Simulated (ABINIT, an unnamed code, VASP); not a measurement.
**AgAu: programs and potentials compared**

```
Ag Au
1.0
     0.00000    2.58378    2.58378
     2.58378    0.00000    2.58378
     2.58378    2.58378    0.00000
Ag Au
1 1
Direct
  0.50000 0.50000 0.50000
  0.00000 0.00000 0.00000
```

The cell comes from a database or a generator and needn't be the stable form of this composition.

Alike in all runs: task single point; functional PBE; k mesh 9 × 9 × 9; occupations fermi-dirac, width 0.05 eV; no spin polarisation; no spin-orbit coupling. Pressure is positive in compression and, in plane waves, holds the error of the finite cutoff, which the unnamed code's Pulay term estimates and takes out.

| program and potentials | plane-wave cutoff (eV) | notes | pressure (GPa) |
| --- | --- | --- | --- |
| unnamed code, unnamed-code PAW (earlier soft set) | 420 | 19 valence electrons an atom on average | ? |
| VASP, PBE PAW files Ag, Au, 520 eV | 520 | 11 valence electrons an atom on average | 26.53 |
| ABINIT, JTH PAW PBE v2.0 | 544 | 11 valence electrons an atom on average | 27.29 |

Problem. Estimate from the other rows what the run with the unnamed code, unnamed-code PAW (earlier soft set) gave.

Solution. Pressure 26.96 GPa. Its pressure holds a Pulay term of +0.11 GPa. The other rows, which needn't bracket it: pressure 26.53 to 27.29.

How long it took:

|  | unnamed code | VASP | ABINIT |
| --- | --- | --- | --- |
| wall time | 1.3 s | – | – |
| run on | 1 thread | 1 core | 1 thread |
| processor | Intel Xeon at 2.3 GHz | Intel Xeon Platinum 8488C (Sapphire Rapids) | Arm Neoverse V1 |
| launch command | `dft run input.yaml --threads 1 --pin off --max-ram 3584MiB --backend cpu --events-out ev --progress --plain --runs-dir out` | `mpirun -np 1 vasp_std > vasp.out` | `abinit run.abi > log 2>&1` |

Each time is that of a single run on a host shared with other jobs, which can slow it. A time includes anything else that the run computed. The unnamed code was a development build. Times show the scale of the cost.
